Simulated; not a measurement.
SiS2 as a single layer and stacked, in a plane-wave code: the sheet was relaxed with r2SCAN, the bulk with r2SCAN+rVV10. Simulated, non-magnetic, generated structures, which need not be known phases.

1T monolayer:
```
Si S
1.0
     3.28819    0.00000    0.00000
    -1.64409    2.84766    0.00000
     0.00000    0.00000   28.98311
Si S
1 2
Direct
  0.00000 0.00000 0.31053
  0.33333 0.66667 0.35577
  0.66667 0.33333 0.26529
```
The sheet repeats along a and b alone.

CdI2 type:
```
Si S
1.0
     3.28114    0.00000    0.00000
    -1.64057    2.84155    0.00000
     0.00000    0.00000    5.89254
Si S
1 2
Direct
  0.00000 0.00000 0.00000
  0.33333 0.66667 0.22289
  0.66667 0.33333 0.77711
```

Bulk gaps (eV; d direct, i indirect): CdI2 type: r2SCAN 1.73 i ((0, 0.146, -0.073) → (0, 0.484, 0.206)), HSE06 2.23 i ((0, 0.146, -0.073) → (0, 0.484, 0.206)), PBE0 2.93 i ((0, 0.146, -0.073) → (0, 0.484, 0.206)).

**Question.** What happens to the gap in the single layer?

**Answer.** r2SCAN 1.80 i (Γ–M (0.28) → M), HSE06 2.29 i (Γ–M (0.28) → M), PBE0 3.00 i (Γ–M (0.28) → M) eV. With r2SCAN that is +0.07 eV against CdI2 type. With HSE06 that is +0.07 eV against CdI2 type. With PBE0 that is +0.07 eV against CdI2 type.

**Question.** How does the in-plane lattice length compare?

**Answer.** 3.288 Å in the sheet, 3.281 Å in CdI2 type (the functionals differ).

Where an edge lies off the special points, it is a point of the mesh or the k point where a search put PBE's edge or least direct gap, reused for the other functionals, whose own edges may lie a little apart.

The meshes of the hybrids are coarse, so their gaps aren't converged to the digits shown.

For some runs the program warns that the potential is rough where the density is thin, which bears on the empty states there.

Time and hardware: 13 timed runs behind this (inputs of 3 atoms) needed 2.2 to 46 s of wall time each (median 8.6 s), on 2 threads of AMD EPYC 7R13 (Zen 3) or Arm Neoverse V1, plus one NVIDIA H100 GPU for 4 of the runs. Among them: PBE band structure (2 runs), 2.2 to 3 s each on 2 threads; r2SCAN+rVV10 relaxation, 32 s on 2 threads. The times give a sense of scale, and aren't a controlled comparison. The hosts were shared, so the times are rough. The program was a development build.
